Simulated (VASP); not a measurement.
Input of a VASP 6.6.1 run:

File POSCAR:

```
YN
1.0
    0.0000000000      2.5570805706      2.6337218772
    2.5570805706      0.0000000000      2.6337218772
    2.5570805706      2.5570805706      0.0000000000
Y N
1 1
Direct
    0.0000000000      0.0000000000      0.0000000000
    0.2500000000      0.2500000000      0.2500000000
```

Contents of INCAR.step1:

```
PREC = Accurate
ENCUT = 520
EDIFF = 1E-5
ISMEAR = 0
SIGMA = 0.01
LREAL = F
LASPH = T
NELM = 100
ALGO = Normal
ISIF = 2
LWAVE = T
LCHARG = F
NBANDS = 15
GGA = PE
```

File INCAR.step2:

```
PREC = Accurate
ENCUT = 520
EDIFF = 1E-7
ISMEAR = 0
SIGMA = 0.01
LREAL = F
LASPH = T
NELM = 100
ALGO = Normal
ISIF = 2
LWAVE = F
LCHARG = F
GGA = PE
LHFCALC = T
HFSCREEN = 0.2079
PRECFOCK = Normal
NBANDS = 15
ISTART = 1
```

File KPOINTS:

```
regular mesh
0
Gamma
  6 6 6
```

Potentials or basis: VASP PAW PBE potentials, release 64 (Y_sv, N).

The run is started by

```bash
$ cat potpaw_PBE.64/Y_sv/POTCAR potpaw_PBE.64/N/POTCAR > POTCAR
$ cp INCAR.step1 INCAR
$ mpirun -np 1 vasp_std > vasp.out
$ cp INCAR.step2 INCAR
$ mpirun -np 1 vasp_std > vasp.out
```

(1) Predict the band gap on the k mesh.

(2) Estimate the pressure.

Answers

(1) 3.17 eV, indirect (least direct gap 3.23 eV).

(2) 6.4 GPa.

Caveat: the PAW data sets were made with another functional, which shifts forces and pressure a little.

The HSE06 single point behind this (2 atoms in its input) took 78 min (wall time) on one MPI rank of Intel Xeon Platinum 8488C (Sapphire Rapids). The host was shared with other jobs.
